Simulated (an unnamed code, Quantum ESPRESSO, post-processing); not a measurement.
# tetragonal CuI, 1 layer: capacitance across a vacuum gap, part 3 of 4

Aim: potential against charge for tetragonal CuI, 1 layer facing a metal electrode, and the capacitance that follows.

Quantum ESPRESSO 7.5; plane-wave DFT, PBEsol, GBRV ultrasoft pseudopotentials; geometry by the unnamed code with PAW datasets.

So far: The starting structure; Relaxation with the unnamed code; SCF with pw.x: charge -0.0529 e a cell; Ground state: charge -0.0265 e.

## Step 5: Ground state

Contents of q2.in:

```
&control
  prefix = 'q2'
  outdir = './out'
  pseudo_dir = './pseudo'
  calculation = 'scf'
  tprnfor = .true.
/
&system
  ibrav = 0
  nat = 4
  ntyp = 2
  ecutwfc = 40
  ecutrho = 200
  occupations = 'smearing'
  smearing = 'fd'
  degauss = 0.004
  assume_isolated = 'esm'
  esm_bc = 'bc3'
  tot_charge = 0.0
/
&electrons
  conv_thr = 1e-08
  mixing_beta = 0.4
  electron_maxstep = 120
  mixing_mode = 'local-TF'
  startingpot = 'file'
/
ATOMIC_SPECIES
  I   126.9045  i_pbesol_v1.uspp.F.UPF
  Cu  63.5460  cu_pbesol_v1.2.uspp.F.UPF
CELL_PARAMETERS angstrom
  4.12630216690341 0.00000000000000 -0.00000000000000
  0.00000000000000 4.12630216690341 0.00000000000000
  -0.00000000000000 0.00000000000000 19.37498800000000
ATOMIC_POSITIONS crystal
  I   0.500000000000 -0.000000000000 -0.035899492894
  Cu  -0.000000000000 0.000000000000 0.051612940963
  Cu  0.500000000000 0.500000000000 0.051612940963
  I   -0.000000000000 0.500000000000 0.139125363279
K_POINTS automatic
  16 16 1 0 0 0
```

On the command line:

```sh
$ cp -r out/q1.save out/q2.save
$ OMP_NUM_THREADS=1 mpirun -n 4 pw.x -nk 4 -in q2.in > q2.out
```

Output:

```text
[banner, memory and clock lines left out]
Program PWSCF v.7.5 starts
[...]
Message from routine setup:
[...]
number of electrons       =        52.00
     number of Kohn-Sham states=           31
     kinetic-energy cutoff     =      40.0000  Ry
     charge density cutoff     =     200.0000  Ry
[...]
number of k points=    45  Fermi-Dirac smearing, width (Ry)=  0.0040
[...]
Dense  grid:   106449 G-vectors     FFT dimensions: (  36,  36, 180)
[...]
The initial density is read from file :
[...]
negative rho (up, down):  1.001E-04 0.000E+00
     Starting wfcs are   34 randomized atomic wfcs
[...]
negative rho (up, down):  2.850E-05 0.000E+00
[...]
estimated scf accuracy    <       0.01701721 Ry
[...]
negative rho (up, down):  1.147E-05 0.000E+00
[...]
estimated scf accuracy    <       0.00887398 Ry
[...]
negative rho (up, down):  2.765E-05 0.000E+00
[...]
estimated scf accuracy    <       0.00330768 Ry
[...]
negative rho (up, down):  4.083E-06 0.000E+00
[...]
estimated scf accuracy    <       0.00046829 Ry
[...]
negative rho (up, down):  2.687E-06 0.000E+00
[...]
estimated scf accuracy    <       0.00049516 Ry
[...]
negative rho (up, down):  1.961E-06 0.000E+00
[...]
estimated scf accuracy    <       0.00052724 Ry
[...]
negative rho (up, down):  1.944E-06 0.000E+00
[...]
estimated scf accuracy    <       0.00008001 Ry
[...]
negative rho (up, down):  3.975E-06 0.000E+00
[...]
estimated scf accuracy    <       0.00003485 Ry
[...]
negative rho (up, down):  7.023E-06 0.000E+00
[...]
estimated scf accuracy    <       0.00003621 Ry
[...]
negative rho (up, down):  1.724E-04 0.000E+00
[...]
estimated scf accuracy    <       0.00001274 Ry
[...]
negative rho (up, down):  1.607E-04 0.000E+00
[...]
estimated scf accuracy    <       0.00000276 Ry
[...]
negative rho (up, down):  7.384E-05 0.000E+00
[...]
estimated scf accuracy    <       0.00000187 Ry
[...]
negative rho (up, down):  1.395E-04 0.000E+00
[...]
estimated scf accuracy    <       0.00000092 Ry
[...]
negative rho (up, down):  1.354E-04 0.000E+00
[...]
estimated scf accuracy    <       0.00000043 Ry
[...]
negative rho (up, down):  1.311E-04 0.000E+00
[...]
estimated scf accuracy    <       0.00000012 Ry
[...]
negative rho (up, down):  1.271E-04 0.000E+00
[...]
estimated scf accuracy    <       0.00000016 Ry
[...]
negative rho (up, down):  1.342E-04 0.000E+00
[...]
estimated scf accuracy    <       0.00000008 Ry
[...]
negative rho (up, down):  1.399E-04 0.000E+00
[...]
estimated scf accuracy    <       0.00000001 Ry
[...]
negative rho (up, down):  1.424E-04 0.000E+00
[...]
estimated scf accuracy    <       0.00000001 Ry
[...]
negative rho (up, down):  1.480E-04 0.000E+00
[...]
the Fermi energy is    -3.7249 ev
!    total energy              =    -937.30341841 Ry
     estimated scf accuracy    <          4.6E-09 Ry
     smearing contrib. (-TS)   =      -0.00000000 Ry
     internal energy E=F+TS    =    -937.30341841 Ry
[...]
one-electron contribution =  -17901.13013971 Ry
     hartree contribution      =    8947.44762371 Ry
     xc contribution           =    -172.66069616 Ry
     ewald contribution        =    8189.03979374 Ry
     convergence has been achieved in  20 iterations
     negative rho (up, down):  1.480E-04 0.000E+00
[...]
Total force =     0.024534     Total SCF correction =     0.000459
[...]
```

This step gave:

* Fermi energy: -3.725 eV
* vacuum line at the lower end of the cell, over the Fermi level: 3.725 eV
* slope of the potential above: -1.26e-6 eV/Å
* vacuum line at the upper end of the cell, over the Fermi level: 3.725 eV

The run needed 20 iterations to bring the estimated error under 1e-08 Ry.

The electrode's potential over the Fermi level goes from 1.110 to 3.725 eV, the far face's from 2.771 to 3.725 eV. The neutral sheet has a gap, in which the smearing places the Fermi level.

## Step 6: SCF with pw.x: charge 0.0265 e

q3.in is the input of step 5 with these lines changed:

```diff
@@ -1,3 +1,3 @@
 &control
-  prefix = 'q2'
+  prefix = 'q3'
   outdir = './out'
@@ -18,3 +18,3 @@
   esm_bc = 'bc3'
-  tot_charge = 0.0
+  tot_charge = 0.0265
 /
```

On the command line:

```sh
$ cp -r out/q2.save out/q3.save
$ OMP_NUM_THREADS=1 mpirun -n 4 pw.x -nk 4 -in q3.in > q3.out
```

Output:

```text
[banner, memory and clock lines left out]
Program PWSCF v.7.5 starts
[...]
Message from routine setup:
[...]
number of electrons       =        51.97
     number of Kohn-Sham states=           31
     kinetic-energy cutoff     =      40.0000  Ry
     charge density cutoff     =     200.0000  Ry
[...]
number of k points=    45  Fermi-Dirac smearing, width (Ry)=  0.0040
[...]
Dense  grid:   106449 G-vectors     FFT dimensions: (  36,  36, 180)
[...]
The initial density is read from file :
[...]
negative rho (up, down):  1.479E-04 0.000E+00
     Starting wfcs are   34 randomized atomic wfcs
[...]
negative rho (up, down):  3.763E-05 0.000E+00
[...]
estimated scf accuracy    <       0.01554368 Ry
[...]
negative rho (up, down):  3.797E-05 0.000E+00
[...]
estimated scf accuracy    <       0.00826450 Ry
[...]
negative rho (up, down):  1.332E-04 0.000E+00
[...]
estimated scf accuracy    <       0.00289905 Ry
[...]
negative rho (up, down):  1.583E-05 0.000E+00
[...]
estimated scf accuracy    <       0.00040385 Ry
[...]
negative rho (up, down):  8.288E-06 0.000E+00
[...]
estimated scf accuracy    <       0.00038714 Ry
[...]
negative rho (up, down):  8.159E-06 0.000E+00
[...]
estimated scf accuracy    <       0.00032050 Ry
[...]
negative rho (up, down):  1.044E-05 0.000E+00
[...]
estimated scf accuracy    <       0.00005252 Ry
[...]
negative rho (up, down):  1.041E-05 0.000E+00
[...]
estimated scf accuracy    <       0.00007972 Ry
[...]
negative rho (up, down):  6.942E-05 0.000E+00
[...]
estimated scf accuracy    <       0.00001379 Ry
[...]
negative rho (up, down):  8.290E-05 0.000E+00
[...]
estimated scf accuracy    <       0.00001551 Ry
[...]
negative rho (up, down):  1.697E-04 0.000E+00
[...]
estimated scf accuracy    <       0.00000686 Ry
[...]
negative rho (up, down):  1.206E-04 0.000E+00
[...]
estimated scf accuracy    <       0.00000070 Ry
[...]
negative rho (up, down):  1.015E-04 0.000E+00
[...]
estimated scf accuracy    <       0.00000058 Ry
[...]
negative rho (up, down):  9.305E-05 0.000E+00
[...]
estimated scf accuracy    <       0.00000022 Ry
[...]
negative rho (up, down):  1.414E-04 0.000E+00
[...]
estimated scf accuracy    <       0.00000021 Ry
[...]
negative rho (up, down):  1.411E-04 0.000E+00
[...]
estimated scf accuracy    <       0.00000003 Ry
[...]
negative rho (up, down):  1.456E-04 0.000E+00
[...]
estimated scf accuracy    <       0.00000009 Ry
[...]
negative rho (up, down):  1.549E-04 0.000E+00
[...]
estimated scf accuracy    <       0.00000005 Ry
[...]
negative rho (up, down):  1.534E-04 0.000E+00
[...]
the Fermi energy is    -6.4065 ev
!    total energy              =    -937.29269735 Ry
     estimated scf accuracy    <          6.1E-09 Ry
     smearing contrib. (-TS)   =      -0.00040666 Ry
     internal energy E=F+TS    =    -937.29229069 Ry
[...]
one-electron contribution =  -17894.64866791 Ry
     hartree contribution      =    8940.95899542 Ry
     xc contribution           =    -172.64241194 Ry
     ewald contribution        =    8189.03979374 Ry
     convergence has been achieved in  19 iterations
     negative rho (up, down):  1.534E-04 0.000E+00
[...]
Total force =     0.025161     Total SCF correction =     0.000261
[...]
```

Numbers from this step:

| Quantity | Value |
| --- | --- |
| Fermi energy | -6.407 eV |
| vacuum line at the lower end of the cell, over the Fermi level | 4.709 eV |
| slope of the potential above | 0.2816 eV/Å |
| vacuum line at the upper end of the cell, over the Fermi level | 6.407 eV |

The electrode's potential over the Fermi level goes from 3.725 to 6.407 eV, the far face's from 3.725 to 4.709 eV. The neutral sheet has a gap, in which the smearing places the Fermi level.

## Step 7: SCF with pw.x: charge 0.0529 e

q4.in is the input of step 6 with these lines changed:

```diff
@@ -1,3 +1,3 @@
 &control
-  prefix = 'q3'
+  prefix = 'q4'
   outdir = './out'
@@ -18,3 +18,3 @@
   esm_bc = 'bc3'
-  tot_charge = 0.0265
+  tot_charge = 0.0529
 /
```

On the command line:

```sh
$ cp -r out/q3.save out/q4.save
$ OMP_NUM_THREADS=1 mpirun -n 4 pw.x -nk 4 -in q4.in > q4.out
```

Output:

```text
[banner, memory and clock lines left out]
Program PWSCF v.7.5 starts
[...]
Message from routine setup:
[...]
number of electrons       =        51.95
     number of Kohn-Sham states=           31
     kinetic-energy cutoff     =      40.0000  Ry
     charge density cutoff     =     200.0000  Ry
[...]
number of k points=    45  Fermi-Dirac smearing, width (Ry)=  0.0040
[...]
Dense  grid:   106449 G-vectors     FFT dimensions: (  36,  36, 180)
[...]
The initial density is read from file :
[...]
negative rho (up, down):  1.533E-04 0.000E+00
     Starting wfcs are   34 randomized atomic wfcs
[...]
negative rho (up, down):  3.751E-05 0.000E+00
[...]
estimated scf accuracy    <       0.01557638 Ry
[...]
negative rho (up, down):  3.398E-05 0.000E+00
[...]
estimated scf accuracy    <       0.00820445 Ry
[...]
negative rho (up, down):  1.261E-04 0.000E+00
[...]
estimated scf accuracy    <       0.00284381 Ry
[...]
negative rho (up, down):  1.660E-05 0.000E+00
[...]
estimated scf accuracy    <       0.00041570 Ry
[...]
negative rho (up, down):  8.464E-06 0.000E+00
[...]
estimated scf accuracy    <       0.00031979 Ry
[...]
negative rho (up, down):  6.371E-06 0.000E+00
[...]
estimated scf accuracy    <       0.00032226 Ry
[...]
negative rho (up, down):  8.084E-06 0.000E+00
[...]
estimated scf accuracy    <       0.00004434 Ry
[...]
negative rho (up, down):  7.423E-06 0.000E+00
[...]
estimated scf accuracy    <       0.00007323 Ry
[...]
negative rho (up, down):  5.501E-05 0.000E+00
[...]
estimated scf accuracy    <       0.00000842 Ry
[...]
negative rho (up, down):  7.919E-05 0.000E+00
[...]
estimated scf accuracy    <       0.00003675 Ry
[...]
negative rho (up, down):  1.476E-04 0.000E+00
[...]
estimated scf accuracy    <       0.00001239 Ry
[...]
negative rho (up, down):  1.248E-04 0.000E+00
[...]
estimated scf accuracy    <       0.00000436 Ry
[...]
negative rho (up, down):  1.063E-04 0.000E+00
[...]
estimated scf accuracy    <       0.00000025 Ry
[...]
negative rho (up, down):  1.057E-04 0.000E+00
[...]
estimated scf accuracy    <       0.00000045 Ry
[...]
negative rho (up, down):  1.320E-04 0.000E+00
[...]
estimated scf accuracy    <       0.00000016 Ry
[...]
negative rho (up, down):  1.420E-04 0.000E+00
[...]
estimated scf accuracy    <       0.00000030 Ry
[...]
negative rho (up, down):  1.529E-04 0.000E+00
[...]
estimated scf accuracy    <       0.00000006 Ry
[...]
negative rho (up, down):  1.537E-04 0.000E+00
[...]
estimated scf accuracy    <       0.00000007 Ry
[...]
negative rho (up, down):  1.577E-04 0.000E+00
[...]
the Fermi energy is    -8.1436 ev
!    total energy              =    -937.27857885 Ry
     estimated scf accuracy    <          3.3E-09 Ry
     smearing contrib. (-TS)   =      -0.00066756 Ry
     internal energy E=F+TS    =    -937.27791129 Ry
[...]
one-electron contribution =  -17888.15355149 Ry
     hartree contribution      =    8934.45991193 Ry
     xc contribution           =    -172.62406547 Ry
     ewald contribution        =    8189.03979374 Ry
     convergence has been achieved in  19 iterations
     negative rho (up, down):  1.577E-04 0.000E+00
[...]
Total force =     0.025538     Total SCF correction =     0.000193
[...]
```

Numbers from this step:

```
Fermi energy                                                   : -8.144 eV
vacuum line at the lower end of the cell, over the Fermi level : 4.744 eV
slope of the potential above                                   : 0.5622 eV/Å
vacuum line at the upper end of the cell, over the Fermi level : 8.144 eV
```

The electrode's potential over the Fermi level goes from 6.407 to 8.144 eV, the far face's from 4.709 to 4.744 eV.

## Step 8: SCF with pw.x: charge 0.1058 e

q5.in is the input of step 7 with these lines changed:

```diff
@@ -1,3 +1,3 @@
 &control
-  prefix = 'q4'
+  prefix = 'q5'
   outdir = './out'
@@ -18,3 +18,3 @@
   esm_bc = 'bc3'
-  tot_charge = 0.0529
+  tot_charge = 0.1058
 /
```

On the command line:

```sh
$ cp -r out/q4.save out/q5.save
$ OMP_NUM_THREADS=1 mpirun -n 4 pw.x -nk 4 -in q5.in > q5.out
```

Output:

```text
[banner, memory and clock lines left out]
Program PWSCF v.7.5 starts
[...]
Message from routine setup:
[...]
number of electrons       =        51.89
     number of Kohn-Sham states=           31
     kinetic-energy cutoff     =      40.0000  Ry
     charge density cutoff     =     200.0000  Ry
[...]
number of k points=    45  Fermi-Dirac smearing, width (Ry)=  0.0040
[...]
Dense  grid:   106449 G-vectors     FFT dimensions: (  36,  36, 180)
[...]
The initial density is read from file :
[...]
negative rho (up, down):  1.576E-04 0.000E+00
     Starting wfcs are   34 randomized atomic wfcs
[...]
negative rho (up, down):  6.095E-05 0.000E+00
[...]
estimated scf accuracy    <       0.06171774 Ry
[...]
negative rho (up, down):  1.780E-04 0.000E+00
[...]
estimated scf accuracy    <       0.03272812 Ry
[...]
negative rho (up, down):  5.889E-04 0.000E+00
[...]
estimated scf accuracy    <       0.01049034 Ry
[...]
negative rho (up, down):  1.766E-04 0.000E+00
[...]
estimated scf accuracy    <       0.00213738 Ry
[...]
negative rho (up, down):  5.338E-05 0.000E+00
[...]
estimated scf accuracy    <       0.00146553 Ry
[...]
negative rho (up, down):  7.392E-06 0.000E+00
[...]
estimated scf accuracy    <       0.00122460 Ry
[...]
negative rho (up, down):  1.555E-06 0.000E+00
[...]
estimated scf accuracy    <       0.00027802 Ry
[...]
negative rho (up, down):  1.083E-06 0.000E+00
[...]
estimated scf accuracy    <       0.00010551 Ry
[...]
negative rho (up, down):  1.330E-04 0.000E+00
[...]
estimated scf accuracy    <       0.00010675 Ry
[...]
negative rho (up, down):  2.200E-04 0.000E+00
[...]
estimated scf accuracy    <       0.00007349 Ry
[...]
negative rho (up, down):  6.389E-05 0.000E+00
[...]
estimated scf accuracy    <       0.00009253 Ry
[...]
negative rho (up, down):  1.053E-04 0.000E+00
[...]
estimated scf accuracy    <       0.00000922 Ry
[...]
negative rho (up, down):  6.695E-05 0.000E+00
[...]
estimated scf accuracy    <       0.00008484 Ry
[...]
negative rho (up, down):  1.217E-04 0.000E+00
[...]
estimated scf accuracy    <       0.00003572 Ry
[...]
negative rho (up, down):  1.200E-04 0.000E+00
[...]
estimated scf accuracy    <       0.00004385 Ry
[...]
negative rho (up, down):  1.315E-04 0.000E+00
[...]
estimated scf accuracy    <       0.00006721 Ry
[...]
negative rho (up, down):  1.986E-04 0.000E+00
[...]
estimated scf accuracy    <       0.00001139 Ry
[...]
negative rho (up, down):  1.557E-04 0.000E+00
[...]
estimated scf accuracy    <       0.00001998 Ry
[...]
negative rho (up, down):  9.144E-05 0.000E+00
[...]
estimated scf accuracy    <       0.00006822 Ry
[...]
negative rho (up, down):  6.741E-05 0.000E+00
[...]
estimated scf accuracy    <       0.00000365 Ry
[...]
negative rho (up, down):  1.093E-04 0.000E+00
[...]
estimated scf accuracy    <       0.00000921 Ry
[...]
negative rho (up, down):  1.250E-04 0.000E+00
[...]
estimated scf accuracy    <       0.00000023 Ry
[...]
negative rho (up, down):  1.440E-04 0.000E+00
[...]
estimated scf accuracy    <       0.00000046 Ry
[...]
negative rho (up, down):  1.559E-04 0.000E+00
[...]
estimated scf accuracy    <       0.00000005 Ry
[...]
negative rho (up, down):  1.584E-04 0.000E+00
[...]
estimated scf accuracy    <       0.00000018 Ry
[...]
negative rho (up, down):  1.590E-04 0.000E+00
[...]
estimated scf accuracy    <       0.00000009 Ry
[...]
negative rho (up, down):  1.622E-04 0.000E+00
[...]
estimated scf accuracy    <       0.00000003 Ry
[...]
negative rho (up, down):  1.641E-04 0.000E+00
[...]
estimated scf accuracy    <       0.00000001 Ry
[...]
negative rho (up, down):  1.653E-04 0.000E+00
[...]
the Fermi energy is   -11.6120 ev
!    total energy              =    -937.24017755 Ry
     estimated scf accuracy    <          4.2E-10 Ry
     smearing contrib. (-TS)   =      -0.00105154 Ry
     internal energy E=F+TS    =    -937.23912601 Ry
[...]
one-electron contribution =  -17875.04258867 Ry
     hartree contribution      =    8921.35005387 Ry
     xc contribution           =    -172.58638495 Ry
     ewald contribution        =    8189.03979374 Ry
     convergence has been achieved in  29 iterations
     negative rho (up, down):  1.653E-04 0.000E+00
[...]
Total force =     0.026055     Total SCF correction =     0.000271
[...]
```

This step gave:

* Fermi energy: -11.61 eV
* vacuum line at the lower end of the cell, over the Fermi level: 4.778 eV
* slope of the potential above: 1.124 eV/Å
* vacuum line at the upper end of the cell, over the Fermi level: 11.61 eV

The electrode's potential over the Fermi level goes from 8.144 to 11.613 eV, the far face's from 4.744 to 4.778 eV.

Gauss's law asks for a slope of 180.95 q/A = 1.124 eV/Å in the gap; the run gives 1.124.

Each curve counts from the Fermi level of its own run.

The potential energy (potential at -0.0265 e) oscillates, so the rows of the table below give means over windows of 1 Å about each position, cut where the curve ends. Its maxima inside the range that stand out by 2 % of the span (Å: eV): 0.2: -3.95, 1.8: -4.04, 4.8: 2.36. Its minima: -0.7: -11.9, 1.0: -16.8, 2.7: -12.0.

The runs together. Potential energy against z; means over each step:

| z (Å) | potential at -0.0265 e (eV) | potential at 0 e (eV) | potential at 0.0265 e (eV) | potential at 0.0529 e (eV) | potential at 0.1058 e (eV) |
| --- | --- | --- | --- | --- | --- |
| -9 | 2.77 | 3.73 | 4.71 | 4.74 | 4.78 |
| -8 | 2.77 | 3.73 | 4.71 | 4.74 | 4.78 |
| -7 | 2.77 | 3.73 | 4.71 | 4.74 | 4.78 |
| -6 | 2.77 | 3.73 | 4.71 | 4.74 | 4.78 |
| -5 | 2.77 | 3.72 | 4.71 | 4.74 | 4.78 |
| -4 | 2.76 | 3.72 | 4.70 | 4.74 | 4.77 |
| -3 | 2.69 | 3.65 | 4.64 | 4.67 | 4.71 |
| -2 | 1.37 | 2.34 | 3.32 | 3.35 | 3.38 |
| -1 | -8.52 | -7.54 | -6.57 | -6.54 | -6.52 |
| 0 | -6.61 | -5.63 | -4.65 | -4.62 | -4.59 |
| 1 | -12.9 | -11.9 | -11.0 | -10.9 | -10.9 |
| 2 | -6.61 | -5.59 | -4.59 | -4.52 | -4.44 |
| 3 | -8.57 | -7.53 | -6.50 | -6.41 | -6.27 |
| 4 | 1.21 | 2.33 | 3.47 | 3.67 | 4.05 |
| 5 | 2.33 | 3.65 | 5.02 | 5.45 | 6.30 |
| 6 | 2.14 | 3.72 | 5.37 | 6.07 | 7.47 |
| 7 | 1.87 | 3.72 | 5.65 | 6.63 | 8.59 |
| 8 | 1.59 | 3.72 | 5.93 | 7.19 | 9.71 |
| 9 | 1.30 | 3.72 | 6.21 | 7.76 | 10.8 |

## Step 9: Potential against charge, and the capacitance

The electrode's potential less the Fermi level by charge of the slab:

| charge of the slab (1e13 e/cm²) | electrode's potential less the Fermi level (eV) |
| --- | --- |
| -1.56 | 1.11 |
| 0.00 | 3.72 |
| 1.56 | 6.41 |
| 3.11 | 8.14 |
| 6.21 | 11.6 |

Slopes between neighbouring charges; a slope that includes zero charge spans the gap. Table of differential capacitance by charge of the slab:

| charge of the slab (1e13 e/cm²) | differential capacitance (μF/cm²) |
| --- | --- |
| -0.78 | 0.954 |
| 0.78 | 0.930 |
| 2.33 | 1.43 |
| 4.66 | 1.44 |

(Continued in part 4 of 4.)

[Logs are printed without paths, hosts, clocks, repeated set-up lines and the standing remarks that a program may print on its own settings, such as how far it seeks lower states.]

[Hosts, paths, dates, database ids (printed as entryN), source tags and the programs' standing remarks are cut or masked in the printed files.]

[Maps of the electrostatic potential energy from the unnamed code leave out the sawtooth potential of an applied field or a dipole correction, so their vacuum need not be flat; planar profiles and work functions include it.]
